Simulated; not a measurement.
**H-SiSi-F chair bilayer (like faces together) in a perpendicular field**

What dipole does a perpendicular field induce in the H-SiSi-F chair bilayer (like faces together), and does the gap follow? A positive field points along +c.

Method: plane-wave DFT, PBE-D3(BJ), built-in PAW, in the first sound run; inputs show where later runs differ.

**1. The structure**

The cell holds 8 atoms: 2 F, 4 Si and 2 H. Its edges and angles: a = 3.663 Å, b = 3.663 Å, c = 50.980 Å, α = 90.0°, β = 90.0°, γ = 120.0°. Regions: layer 1: H-SiSi-F chair, 4 atoms (1 F, 2 Si and 1 H); layer 2: H-SiSi-F chair, 4 atoms (1 F, 2 Si and 1 H). Vacuum lies along c.

**2. Relaxing the slab**

The starting cell is a guess, so the in-plane lattice and the atoms are relaxed first, with the slab cut off from its images along the normal.

Input file input.yaml:

```yaml
crystal:
  lattice:
    - [3.663, 0.0, 0.0]
    - [-1.8315, 3.1722510541, 0.0]
    - [0.0, 0.0, 50.9799999987]
  atoms:
    - { symbol: F, position: [0.6666666667, 0.3333333333, 0.4021184778] }
    - { symbol: Si, position: [0.6666666667, 0.3333333333, 0.4350725775] }
    - { symbol: Si, position: [0.3333333333, 0.6666666667, 0.4495880737] }
    - { symbol: H, position: [0.3333333333, 0.6666666667, 0.4774421342] }
    - { symbol: F, position: [0.0, 0.0, 0.5978815222] }
    - { symbol: Si, position: [0.0, 0.0, 0.5649274225] }
    - { symbol: Si, position: [0.6666666667, 0.3333333333, 0.5504119263] }
    - { symbol: H, position: [0.6666666667, 0.3333333333, 0.5225578658] }
  periodic: [true, true, false]
kpoints:
  mp_grid: { grid: [12, 12, 1] }
hamiltonian:
  xc: pbe
  dispersion: d3bj
scf:
  occupations: { method: fermi_dirac, width: 0.05 }
  convergence: { dr2_threshold: 1.0e-09 }
relax:
  f_tol: 0.004
  max_steps: 90
  cell: {}
output:
  write_potential: true
  write_density: true
  volumetric_format: npy
```

Command:

```sh
dft run input.yaml --threads 4 --pin off --max-ram 6144MiB --backend cpu --events-out ev --progress --plain --runs-dir out
```

Numbers of over 12 decimals in the logs are rounded to 6 here.

The program printed:

```text
Warning: relax.cell: scf.convergence.dr2_threshold = 1e-9 eV is looser than the 2.00400600735e-10 eV advised for a relaxation that steers and ends on the stress (1e-10 eV for each atom of the cell: 8, times the square of relax.cell.stress_2d_tol = 0.05 N/m over 20.0 Å (the atoms' height at the walk's start and 5 Å past either face), 2.503e-2 GPa, over a crystal's default 0.05). What an SCF threshold leaves in a stress goes as its square root, and in the free energy as the threshold itself, and one threshold admits the most on a small cell: [figures from the program's tests cut] Set scf.convergence.dr2_threshold to 2.00400600735e-10 eV or tighter. [rest of the remark cut]
Engine: dft, aarch64-unknown-linux-gnu
Pseudopotentials: kind: paw
Pseudopotential: F, paw, valence charge 7, recommended cutoff 420 eV (normal), F.paw
Pseudopotential: Si, paw, valence charge 4, recommended cutoff 420 eV (normal), Si.paw
Pseudopotential: H, paw, valence charge 1, recommended cutoff 420 eV (normal), H.paw
Functional definition: PBE
  parameter kappa = 0.804
  parameter beta = 0.066725
  exchange = pbe_x(kappa = kappa, mu = beta*pi^2/3)
  correlation = pbe_c(beta = beta)
Crystal: 8 atoms, lattice volume = 592.385 Å³
Basis set: ecut = 420 eV, 11487 PW (Γ), exchange–correlation on 50×50×720 points (8 copies of the dense FFT grid, shifted against one another)
Bands: 24, of which v1, the nominal top of the filled ones, is band 16 counted from 1 (15 counted from 0)
Symmetry: 6 space group operations
Space group: P3m1 (ITA 156), of the structure as read, at distance tolerance 8.4e-5 Å
k-points: 19 of 144 (time reversal used)
Non-local potential: F, projectors of the file, l = 0: 2, l = 1: 2, l = 2: 1
Non-local potential: Si, projectors of the file, l = 0: 2, l = 1: 2, l = 2: 2
Non-local potential: H, projectors of the file, l = 0: 2, l = 1: 1
PAW form: soft (Blöchl's): semilocal exchange-correlation on the pseudo side does not see the compensation charge
PAW one-centre angular grid: F, 110 points (default); XC on 64 Gauss nodes
PAW one-centre angular grid: Si, 110 points (default); XC on 64 Gauss nodes
PAW one-centre angular grid: H, 110 points (default); XC on 64 Gauss nodes
Initial density: superposition of atomic densities (neutral atoms: chi_scale 0, normalization atom), corrected by the library's trained network
Initial wavefunctions: pseudopotential atomic-orbital guess
Functional: x = pbe(κ = 0.804, μ = 0.219515), c = pbe(β = 0.066725)
SCF iter   1: F=—  HF=-4193.010761 eV  |F-HF|=—  |Δ(HF+E_count)|=         —  Δρ=1.60e-3  dr2=3.86e-2  ethr=1.77e-3  ⟨swp⟩=17.5  Hψ=4722  notcnv=0  defer=5
preconditioner: auto → Resta (q_TF=auto, 1.677 Å⁻¹)  ε∞=1.7  [insulator: Δε(μ)=1.479 eV  Ē_g=9.492 eV  σ=0.050 eV  W_gap=1.00  n_scr=26 (ndim 8)  ℏωp=8.1 eV  f_vac=0.756  D(μ)=0.00/eV (n_scr^D=0)  ε∞_Penn≈1.7  vacuum switching on, ρ_ref=6.5e-3 e/Å³]
SCF iter   2: F=—  HF=-4193.007154 eV  |F-HF|=—  |Δ(HF+E_count)|=   3.61e-3  Δρ=8.44e-4  dr2=9.59e-3  ethr=1.21e-4  ⟨swp⟩=4.3  Hψ=1103  notcnv=0  defer=48
SCF iter   3: F=—  HF=-4193.006732 eV  |F-HF|=—  |Δ(HF+E_count)|=   4.23e-4  Δρ=5.23e-4  dr2=1.91e-3  ethr=3.00e-5  ⟨swp⟩=3.1  Hψ=753  notcnv=0  defer=48
SCF iter   4: F=—  HF=-4193.007363 eV  |F-HF|=—  |Δ(HF+E_count)|=   6.31e-4  Δρ=2.79e-4  dr2=4.92e-4  ethr=5.98e-6  ⟨swp⟩=3.5  Hψ=900  notcnv=0  defer=48
SCF iter   5: F=—  HF=-4193.007589 eV  |F-HF|=—  |Δ(HF+E_count)|=   2.26e-4  Δρ=5.29e-5  dr2=2.70e-5  ethr=1.54e-6  ⟨swp⟩=2.7  Hψ=783  notcnv=0  defer=48
SCF iter   6: F=—  HF=-4193.007399 eV  |F-HF|=—  |Δ(HF+E_count)|=   1.90e-4  Δρ=1.28e-5  dr2=1.18e-6  ethr=8.44e-8  ⟨swp⟩=3.2  Hψ=935  notcnv=0  defer=48
SCF iter   7: F=—  HF=-4193.007415 eV  |F-HF|=—  |Δ(HF+E_count)|=   1.56e-5  Δρ=3.25e-6  dr2=7.73e-8  ethr=3.69e-9  ⟨swp⟩=2.8  Hψ=858  notcnv=0  defer=48
SCF iter   8: F=—  HF=-4193.007415 eV  |F-HF|=—  |Δ(HF+E_count)|=   1.84e-7  Δρ=3.40e-6  dr2=1.03e-7  ethr=2.42e-10  ⟨swp⟩=2.8  Hψ=828  notcnv=0  defer=48
SCF iter   9: F=-4193.007415 eV  HF=-4193.007415 eV  |F-HF|=2.80e-9  |Δ(HF+E_count)|=   1.11e-9  Δρ=3.14e-7  dr2=4.05e-10  ethr=3.13e-12  ⟨swp⟩=11.8  Hψ=4290  notcnv=0
SCF 1 converged in 9 iterations: F = -4193.007415 eV  dr2 = 4.05e-10
  greatest PAW one-centre occupation: 0.932 electrons in one spin orbital (limit 2), on the F atom at site 4 (counted from 0), in its partial waves of l = 0
relax step   1: F+E_penalty+E_count = -4193.00741493 eV  Δ(F+E_penalty+E_count) = +0.000e0 eV  max|allowed force component| = 2.342e0 eV/Å  Δτ_max = 0.0000 Å  P = +12.424 N/m  Ω = 592.385 Å³  fix = [c, alpha, beta]  reactions: c +0.000 N/m  (9 SCF iters, accepted)
Crystal: 8 atoms, lattice volume = 636.982 Å³
Basis set: ecut = 420 eV, 12483 PW (Γ), exchange–correlation on 50×50×720 points (8 copies of the dense FFT grid, shifted against one another)
Initial density: handed on by an earlier stage of this run
Initial wavefunctions: those handed on with the density
iter 1 solved again at ethr=2.35e-3 eV; its pass at ethr=3.10e-3 eV (dr2=7.53e-1 eV) is discarded
SCF iter   1: F=—  HF=-4193.745973 eV  |F-HF|=—  |Δ(HF+E_count)|=         —  Δρ=1.49e-2  dr2=7.65e-1  ethr=2.35e-3  ⟨swp⟩=1.1  Hψ=4257  notcnv=0
preconditioner: auto → Resta (q_TF=auto, 1.657 Å⁻¹)  ε∞=1.7  [insulator: Δε(μ)=1.547 eV  Ē_g=9.436 eV  σ=0.050 eV  W_gap=1.00  n_scr=26 (ndim 8)  ℏωp=7.8 eV  f_vac=0.768  D(μ)=0.00/eV (n_scr^D=0)  ε∞_Penn≈1.7  vacuum switching on, ρ_ref=6.5e-3 e/Å³]
SCF iter   2: F=—  HF=-4193.603174 eV  |F-HF|=—  |Δ(HF+E_count)|=   1.43e-1  Δρ=6.31e-3  dr2=1.22e-1  ethr=2.35e-3  ⟨swp⟩=4.6  Hψ=1031  notcnv=0  defer=1
SCF iter   3: F=—  HF=-4193.594486 eV  |F-HF|=—  |Δ(HF+E_count)|=   8.69e-3  Δρ=2.79e-3  dr2=3.60e-2  ethr=3.81e-4  ⟨swp⟩=4.1  Hψ=1110  notcnv=0  defer=7
SCF iter   4: F=—  HF=-4193.593534 eV  |F-HF|=—  |Δ(HF+E_count)|=   9.52e-4  Δρ=1.08e-3  dr2=7.35e-3  ethr=1.12e-4  ⟨swp⟩=3.9  Hψ=1055  notcnv=0  defer=41
SCF iter   5: F=—  HF=-4193.592137 eV  |F-HF|=—  |Δ(HF+E_count)|=   1.40e-3  Δρ=3.00e-4  dr2=3.95e-4  ethr=2.30e-5  ⟨swp⟩=3.3  Hψ=898  notcnv=0  defer=41
SCF iter   6: F=—  HF=-4193.592148 eV  |F-HF|=—  |Δ(HF+E_count)|=   1.03e-5  Δρ=5.72e-5  dr2=1.55e-5  ethr=1.23e-6  ⟨swp⟩=3.1  Hψ=837  notcnv=0  defer=41
SCF iter   7: F=—  HF=-4193.591835 eV  |F-HF|=—  |Δ(HF+E_count)|=   3.13e-4  Δρ=1.21e-5  dr2=6.52e-7  ethr=4.84e-8  ⟨swp⟩=2.7  Hψ=865  notcnv=0  defer=41
SCF iter   8: F=—  HF=-4193.591854 eV  |F-HF|=—  |Δ(HF+E_count)|=   1.87e-5  Δρ=4.39e-6  dr2=1.06e-7  ethr=2.04e-9  ⟨swp⟩=2.9  Hψ=836  notcnv=0  defer=41
[...]
relax step   5: F+E_penalty+E_count = -4193.72703574 eV  Δ(F+E_penalty+E_count) = -1.221e-4 eV  max|allowed force component| = 7.045e-2 eV/Å  Δτ_max = 0.0155 Å  P = -0.017 N/m  Ω = 663.915 Å³  energy of the carried Pulay correction = -2.345e-2 eV  fix = [c, alpha, beta]  reactions: c -0.000 N/m  (9 SCF iters, accepted)
relax step   6: F+E_penalty+E_count = -4193.72754576 eV  Δ(F+E_penalty+E_count) = -5.100e-4 eV  max|allowed force component| = 1.113e-2 eV/Å  Δτ_max = 0.0183 Å  P = -0.024 N/m  Ω = 663.413 Å³  energy of the carried Pulay correction = -2.329e-2 eV  fix = [c, alpha, beta]  reactions: c -0.000 N/m  (9 SCF iters, accepted)
relax step   7: F+E_penalty+E_count = -4193.72762872 eV  Δ(F+E_penalty+E_count) = -8.296e-5 eV  max|allowed force component| = 1.092e-3 eV/Å  Δτ_max = 0.0042 Å  P = -0.004 N/m  Ω = 663.187 Å³  energy of the carried Pulay correction = -2.322e-2 eV  fix = [c, alpha, beta]  reactions: c -0.000 N/m  (7 SCF iters, accepted)
relax step   8: F+E_penalty+E_count = -4193.78027235 eV  Δ(F+E_penalty+E_count) = -5.264e-2 eV  max|allowed force component| = 7.198e-3 eV/Å  Δτ_max = 0.0000 Å  P = +0.797 N/m  Ω = 663.187 Å³  fix = [c, alpha, beta]  reactions: c +0.000 N/m  stress off target by 7.97e-1 N/m on what of the cell is left free  SCF on the basis re-selected at this cell (its energy is not comparable with the rows above)  (7 SCF iters)
relax step   9: F+E_penalty+E_count = -4193.78195160 eV  Δ(F+E_penalty+E_count) = -1.679e-3 eV  max|allowed force component| = 1.516e-2 eV/Å  Δτ_max = 0.0160 Å  P = +0.176 N/m  Ω = 669.266 Å³  energy of the carried Pulay correction = -1.877e-3 eV  fix = [c, alpha, beta]  reactions: c +0.000 N/m  (9 SCF iters, accepted)
relax step  10: F+E_penalty+E_count = -4193.78161562 eV  Δ(F+E_penalty+E_count) = +3.360e-4 eV  max|allowed force component| = 1.120e-3 eV/Å  Δτ_max = 0.0020 Å  P = +0.004 N/m  Ω = 670.816 Å³  energy of the carried Pulay correction = -2.381e-3 eV  fix = [c, alpha, beta]  reactions: c +0.000 N/m  (7 SCF iters, accepted)
iter 1 solved again at ethr=1.16e-6 eV; its pass at ethr=3.10e-3 eV (dr2=3.72e-4 eV) is discarded
SCF iter   1: F=—  HF=-4193.783019 eV  |F-HF|=—  |Δ(HF+E_count)|=         —  Δρ=4.16e-5  dr2=1.20e-6  ethr=1.16e-6  ⟨swp⟩=4.5  Hψ=5934  notcnv=0
eigensolver tolerance schedule: the retry pair's looser diagonalisation over-reported the residual by 309.94 of it (diagonalisation noise at 0.13 of the residual, at the tolerance the schedule requests for it); recorded, not acted on — ethr = c·dr2/N_el stays at c = 1.0e-1
preconditioner: auto → Resta (q_TF=auto, 1.643 Å⁻¹)  ε∞=1.6  [insulator: Δε(μ)=1.517 eV  Ē_g=9.470 eV  σ=0.050 eV  W_gap=1.00  n_scr=26 (ndim 8)  ℏωp=7.6 eV  f_vac=0.779  D(μ)=0.00/eV (n_scr^D=0)  ε∞_Penn≈1.6  vacuum switching on, ρ_ref=6.5e-3 e/Å³]
SCF iter   2: F=—  HF=-4193.783803 eV  |F-HF|=—  |Δ(HF+E_count)|=   7.84e-4  Δρ=1.91e-5  dr2=3.21e-7  ethr=3.74e-9  ⟨swp⟩=3.8  Hψ=1150  notcnv=0
SCF iter   3: F=—  HF=-4193.784016 eV  |F-HF|=—  |Δ(HF+E_count)|=   2.13e-4  Δρ=7.89e-6  dr2=1.06e-7  ethr=1.00e-9  ⟨swp⟩=2.3  Hψ=738  notcnv=0
SCF iter   4: F=—  HF=-4193.784074 eV  |F-HF|=—  |Δ(HF+E_count)|=   5.82e-5  Δρ=1.61e-6  dr2=2.11e-8  ethr=3.32e-10  ⟨swp⟩=2.8  Hψ=862  notcnv=0
SCF iter   5: F=-4193.784078 eV  HF=-4193.784077 eV  |F-HF|=5.36e-7  |Δ(HF+E_count)|=   2.98e-6  Δρ=4.49e-7  dr2=4.92e-10  ethr=3.13e-12  ⟨swp⟩=14.1  Hψ=4187  notcnv=0
SCF 11 converged in 5 iterations: F = -4193.784078 eV  dr2 = 4.92e-10
relax step  11: F+E_penalty+E_count = -4193.78407786 eV  Δ(F+E_penalty+E_count) = -2.462e-3 eV  max|allowed force component| = 1.106e-3 eV/Å  Δτ_max = 0.0000 Å  P = +0.019 N/m  Ω = 670.816 Å³  fix = [c, alpha, beta]  reactions: c +0.000 N/m  stress off target by 1.92e-2 N/m on what of the cell is left free  SCF on the basis re-selected at this cell (its energy is not comparable with the rows above)  (5 SCF iters)
basis re-selected at this cell: Δ(F+E_penalty+E_count) = -2.462e-3 eV, ΔP = +0.015 N/m vs the last step (what re-selecting the basis moved, of the pressure what is left beyond the Pulay correction that the steps carried, after the strain that the cell walked since its last selection, with what the two solves' SCF thresholds leave and, on support functions, any second-order correction that the steps lacked; it is no m [...]
WARN: The output density's exchange-correlation potential varies sharply where the density is thin. Do not read a vacuum level from v_tot or v_xc, or from such a field of the output density. On a cell that repeats whose density bears no net charge and no dipole along the vacuum's axis use v_es (v_loc + v_h of the components); under efield.dipole_correction with no amplitude use v_es + v_field, which holds any externa [...]
SCF converged after 5 iterations
Free energy (F): -4193.784078 eV
Harris-Foulkes:  -4193.784077 eV  (|F-HF|=5.36e-7)
Internal energy: -4193.784078 eV  (E = F + TS)
E sigma→0 (E₀):  -4193.784078 eV
Entropy (-TS):   -0.000000 eV (-0.000 meV/atom)
Fermi energy:    -5.994976 eV
--- Per-component energies (eV) ---
  E_band       = -453.273984
  E_kinetic    = 602.602229
  E_local      = -63787.867615  (includes V_loc(G=0)·N_el)
  E_nonlocal   = 252.548601
  E_hartree    = 31517.861504
  E_xc         = -397.051459
  E_vxc        = -412.859227  (∫ρ·V_xc dr)
  E_paw        = -2453.306434  (= ΣΔE_a)
  E_vpaw       = -143.423646  (= ΣTr[D̂ρ^β])
  E_aug_tail   = 0.001731  (compensation charges beyond the density's cutoff)
  E_ewald      = 30072.334018
  E_disp       = -0.906653  (pairwise vdW)
  E_smearing   = -0.000000  (= −TS)
  E_closure    = -0.000000  (closes the sum)
  Σ components = -4193.784078   (vs F -4193.784078, Δ=0.00e0)
--- Forces (eV/Å), atoms counted from 1 ---
  atom   1  F     -0.00000000    -0.00000000     0.00009321
  atom   2  Si     0.00000000     0.00000000    -0.00049789
  atom   3  Si     0.00000000    -0.00000000     0.00087717
  atom   4  H      0.00000000    -0.00000000    -0.00046732
  atom   5  F      0.00000000    -0.00000000    -0.00004529
  atom   6  Si     0.00000000     0.00000000     0.00071976
  atom   7  Si     0.00000000    -0.00000000    -0.00110562
  atom   8  H      0.00000000    -0.00000000     0.00042636
  max |Σ_I F_I| component: 3.89e-7 eV/Å
--- 2D stress c σ (N/m, compression-positive) ---
        0.019196       0.000000       0.000000
        0.000000       0.019196       0.000000
        0.000000       0.000000       0.000000
  P = ½ c Tr σ = 0.0192 N/m
--- Band table (eV; the first three rows and the last of 19) ---
  k-point 0: bands = [... 12 lower, -6.8115, -6.8115, -6.7864, -6.7864, -5.2699, -5.0462, -2.9635, -2.9635, ... 4 higher]
  k-point 1: bands = [... 12 lower, -7.4050, -7.3797, -6.9533, -6.9210, -4.8939, -4.6866, -3.0441, -3.0004, ... 4 higher]
  k-point 2: bands = [... 12 lower, -8.4520, -8.2811, -7.2702, -7.2287, -4.6022, -4.3683, -3.2393, -3.0622, ... 4 higher]
  k-point 18: bands = [... 12 lower, -9.8134, -9.6745, -9.5451, -9.4043, -3.3446, -3.1799, -2.2771, -1.6988, ... 4 higher]
  the weakly bound empty levels are not read free of the cell's end (no_gap_told)
--- Relaxed structure (9 steps of the walk, 9 accepted, 2 SCFs on fresh bases) ---
  F+E_penalty+E_count = -4193.78407786 eV   max|allowed force component| = 1.106e-3 eV/Å   (the final SCF, on the basis selected at the relaxed cell)
  cell:  # Å, volume = 670.8163 Å³
    - [3.897953, 0.0, 0]
    - [-1.948976, 3.375726, 0]
    - [0, 0, 50.9799999987]
  atoms:
    - { symbol: F, position: [0.666667, 0.333333, 0.413140] }
    - { symbol: Si, position: [0.666667, 0.333333, 0.444944] }
    - { symbol: Si, position: [0.333333, 0.666667, 0.458868] }
    - { symbol: H, position: [0.333333, 0.666667, 0.488294] }
    - { symbol: F, position: [1.4068133321472653e-17, -9.907678825825087e-17, 0.586854] }
    - { symbol: Si, position: [1.441004409647226e-17, -9.839296670825166e-17, 0.555050] }
    - { symbol: Si, position: [0.666667, 0.333333, 0.541139] }
    - { symbol: H, position: [0.666667, 0.333333, 0.511710] }
```

The job ended after 93 s (4 threads of Arm Neoverse V1, shared host; peak memory 0.98 GiB; 6.1 min of CPU time).

Relaxation path:

```
step  energy less that of the first step (eV)  largest force component (eV/Å)  volume (Å³)
   1                                   0.0000                          2.3416       592.39
   2                                  -0.5844                          1.2665       636.98
   3                                  -0.7111                          0.1708       659.62
   4                                  -0.7195                          0.0710       663.59
   5                                  -0.7196                          0.0704       663.92
   6                                  -0.7201                          0.0111       663.41
   7                                  -0.7202                          0.0011       663.19
  8*                                  -0.7729                          0.0072       663.19
   9                                  -0.7745                          0.0152       669.27
  10                                  -0.7742                          0.0011       670.82
 11*                                  -0.7767                          0.0011       670.82
```

Relaxation steps marked * repeat the geometry before them on a plane-wave basis chosen anew for their cell, so energy and pressure can jump there.

The run keeps the 6 symmetry operations that it works with, so distortions that break them were not tested.

```
cell as run  before  after  change
      a (Å)   3.663  3.898  +6.4 %
      b (Å)   3.663  3.898  +6.4 %
```

The atoms that moved most (Å, along periodic axes as changes of fractional coordinates times the final cell, across vacuum about the mean position):

```
atom     dx     dy      dz  length
  F5  0.000  0.000  -0.562   0.562
  F1  0.000  0.000   0.562   0.562
  H4  0.000  0.000   0.553   0.553
  H8  0.000  0.000  -0.553   0.553
 Si6  0.000  0.000  -0.504   0.504
 Si2  0.000  0.000   0.503   0.503
 Si3  0.000  0.000   0.473   0.473
 Si7  0.000  0.000  -0.473   0.473
```

The lattice constant a goes from 3.663 to 3.898 Å.

(Part 1 of 4 ends here.)

[Logs are printed without paths, hosts, clocks, repeated set-up lines and the standing remarks that a program may print on its own settings, such as how far it seeks lower states.]

[Hosts, paths, dates, database ids (printed as entryN), source tags and the programs' standing remarks are cut or masked in the printed files.]

[Maps of the electrostatic potential energy from the program leave out the sawtooth potential of an applied field or a dipole correction, so their vacuum need not be flat; planar profiles and work functions include it.]
